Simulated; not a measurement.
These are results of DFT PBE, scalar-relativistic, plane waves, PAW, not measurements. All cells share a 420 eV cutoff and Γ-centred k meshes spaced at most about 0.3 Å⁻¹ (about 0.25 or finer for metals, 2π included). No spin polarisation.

These are static total energies at zero pressure.

Compare these two cells of Ca4Au, each relaxed at this level.

A.

```xyz
5
Lattice="-3.5881 3.5881 3.5881 3.5881 -3.5881 3.5881 3.5881 3.5881 -3.5881" Properties=species:S:1:pos:R:3 pbc="T T T"
Ca    1.7941    1.7941   -1.7941
Ca   -1.7941    1.7941    1.7941
Ca    1.7941   -1.7941    1.7941
Ca    1.7941    1.7941    1.7941
Au    0.0000    0.0000    0.0000
```

B.

```xyz
5
Lattice="5.9319 0.0000 0.0000 0.0000 5.9319 0.0000 0.0000 0.0000 5.9319" Properties=species:S:1:pos:R:3 pbc="T T T"
Ca    4.3189    4.3189    4.3189
Ca    1.6130    1.6130    4.3189
Ca    1.6130    4.3189    1.6130
Ca    4.3189    1.6130    1.6130
Au    0.0000    0.0000    0.0000
```

Task: Which form is favoured at zero pressure, and by what margin per atom?

Result: A is lower, by 96 meV/atom. A has space group Im-3m (No. 229), 37.0 Å³/atom and no gap on its mesh; B has space group P-43m (No. 215), 41.7 Å³/atom and no gap. Counting all near atoms (those within 1.25 times the shortest distance at each site; a plus sign parts nearer from farther groups), A has Ca 2+6, Au 8 and B has Ca 1, Au 4. The denser one is the lower, and pressure would at first widen the difference. Both come from invented guesses. The lowest form computed isn't among them: it has space group Pm-3m (No. 221), 39.1 Å³/atom and lies 132 meV/atom below the best shown.

These runs have no spin–orbit coupling, which can matter for Au. Cells relaxed within their symmetry can be saddle points. Some types were kept out of the candidates beforehand, so the set may lack a known form.
